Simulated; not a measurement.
Theory: DFT PBE, scalar-relativistic, plane waves, PAW. All cells share a 420 eV cutoff and Γ-centred k meshes spaced about 0.3 Å⁻¹ or finer (0.25 for metals, 2π included). No spin polarisation.

Temperature and zero-point effects are left out.

Two relaxed structures of InGe3O3:

A.

```
CELL_PARAMETERS angstrom
3.88972 2.24573 2.17330
-3.88972 2.24573 2.17330
0.00000 -4.49147 2.17330
ATOMIC_POSITIONS crystal
In 0.44936 0.44936 0.44936
Ge 0.21103 0.83888 0.83888
Ge 0.83888 0.83888 0.21103
Ge 0.83888 0.21103 0.83888
O 0.11367 0.52351 0.11367
O 0.52351 0.11367 0.11367
O 0.11367 0.11367 0.52351
```

B.

```
CELL_PARAMETERS angstrom
2.93791 -4.01101 0.00000
2.93791 4.01101 0.00000
-2.41259 0.00000 5.56748
ATOMIC_POSITIONS crystal
In 0.97931 0.97931 0.06992
Ge 0.50438 0.50438 0.12952
Ge 0.77425 0.18562 0.58193
Ge 0.18562 0.77425 0.58193
O 0.80590 0.43037 0.36031
O 0.43037 0.80590 0.36031
O 0.06642 0.06642 0.48821
```

Task: Which would you expect to be lower, and how large is the difference?

Result: B is lower, by 111 meV/atom. A has space group R3m (No. 160), 16.3 Å³/atom and no gap on its mesh; B has space group Cm (No. 8), 18.7 Å³/atom and no gap. Counting O atoms around Ge and In (those within 1.25 times the shortest such distance or 1.15 times the sum of covalent radii; a plus sign parts nearer from farther groups; a slash parts the counts of unlike sites), A has In 3, Ge 1+2 and B has In 1, Ge 2/3. In A, In is surrounded by 3 O at 2.25 Å; around Ge lie 1 O at 1.88 Å and 2 O at 2.34 Å; O is surrounded by 1 Ge at 1.88 Å, 1 In at 2.25 Å and 2 Ge at 2.34 Å. In B, In is surrounded by 1 O at 2.38 Å; Ge on a site of symmetry m has 2 O at 1.98 Å; around O on a site of symmetry 1 lie 3 Ge at 1.98–2.02 Å; 2 more sites not described. Both come from trial cells of a structure search.

No dispersion correction is applied, so the spacing and binding between layers, chains or molecules are poorly described (Cm), and this can change margins and order among such cells. In R3m, Cm an odd number of electrons in the primitive cell allows no gap without spin; a larger cell or a magnetic state could open one. With atoms moved at random, B came back. A had no clear such test and can be a saddle point.

Wall times, where recorded: PBE cell relaxation (2 runs, 7 atoms), 31 s to 9.9 min each on one thread; PBE phonon run, 20 min on 3 threads. They ran on Intel Xeon 6975P-C (Granite Rapids). Launch command of the longest: `dft run input.yaml --threads 3 --pin off --max-ram 7680MiB --backend cpu --events-out ev --progress --plain --runs-dir out`. Each time covers all that its run computed. The hosts were shared with other jobs. The program was a development build.
